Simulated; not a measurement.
Theory: DFT PBE, scalar-relativistic, plane waves, PAW. Settings: cutoff 420 eV, Γ-centred meshes spaced at most about 0.3 Å⁻¹, and about 0.25 Å⁻¹ or finer for metals (2π included), Gaussian smearing. No spin polarisation.

These are static total energies at zero pressure.

Two forms of CdSn5O were relaxed alike.

A.

Space group P4/nmm:1 (No. 129). a = 3.373 Å, b = 3.373 Å, c = 29.379 Å, α = 90.00°, β = 90.00°, γ = 90.00°
| atom | site | symmetry | x | y | z |
| --- | --- | --- | --- | --- | --- |
| Cd | 2c | 4mm | 0.5000 | 0.0000 | 0.0412 |
| Sn | 2c | 4mm | 0.5000 | 0.0000 | 0.7056 |
| Sn | 2c | 4mm | 0.0000 | 0.5000 | 0.6237 |
| Sn | 2c | 4mm | 0.5000 | 0.0000 | 0.5404 |
| Sn | 2c | 4mm | 0.5000 | 0.0000 | 0.8723 |
| Sn | 2c | 4mm | 0.0000 | 0.5000 | 0.7878 |
| O | 2c | 4mm | 0.5000 | 0.0000 | 0.9597 |

B.

Space group P4/nmm:1 (No. 129). a = 3.775 Å, b = 3.775 Å, c = 24.381 Å, α = 90.00°, β = 90.00°, γ = 90.00°
```json
{"atom": "Cd", "site": "2c", "symmetry": "4mm", "x": "0.0000", "y": "0.5000", "z": "0.4656"}
{"atom": "Sn", "site": "2c", "symmetry": "4mm", "x": "0.5000", "y": "0.0000", "z": "0.0492"}
{"atom": "Sn", "site": "2c", "symmetry": "4mm", "x": "0.0000", "y": "0.5000", "z": "0.1551"}
{"atom": "Sn", "site": "2c", "symmetry": "4mm", "x": "0.5000", "y": "0.0000", "z": "0.2280"}
{"atom": "Sn", "site": "2c", "symmetry": "4mm", "x": "0.0000", "y": "0.5000", "z": "0.3038"}
{"atom": "Sn", "site": "2c", "symmetry": "4mm", "x": "0.5000", "y": "0.0000", "z": "0.3936"}
{"atom": "O", "site": "2a", "symmetry": "-4m2", "x": "0.5000", "y": "0.5000", "z": "0.0000"}
```

Question: Which form is favoured at zero pressure, and by what margin per atom?

Answer: B is lower, by 71 meV/atom. A has space group P4/nmm (No. 129), 23.9 Å³/atom and no gap on its mesh; B has space group P4/nmm (No. 129), 24.8 Å³/atom and no gap. Counting Cd or Sn atoms around O (for each partner element, those within 1.25 times its shortest distance or 1.15 times the sum of covalent radii, where it is the nearest in units of that sum or under 1.3), A has O 6 and B has O 4. The lower one is the more open, so pressure narrows the difference. In A, around Cd lie 5 O at 2.39 Å, 8 Cd at 3.37–3.40 Å and 4 Sn at 3.49 Å; around Sn on its first site lie 12 Sn at 3.37–3.39 Å; O has 5 Cd at 2.39 Å and 1 Sn at 2.57 Å; 4 more sites not described. In B, Cd is surrounded by 4 Cd at 3.15 Å, 4 Sn at 3.19 Å, 1 Sn at 3.43 Å, 4 Cd at 3.78 Å and 1 Sn at 3.94 Å; Sn on its first site is surrounded by 4 O at 2.24 Å and 12 Sn at 3.59–3.78 Å; around O lie 4 Sn at 2.24 Å and 4 O at 2.67 Å; 4 more sites not described. Both come from invented guesses.

Cells relaxed within their symmetry can be saddle points.
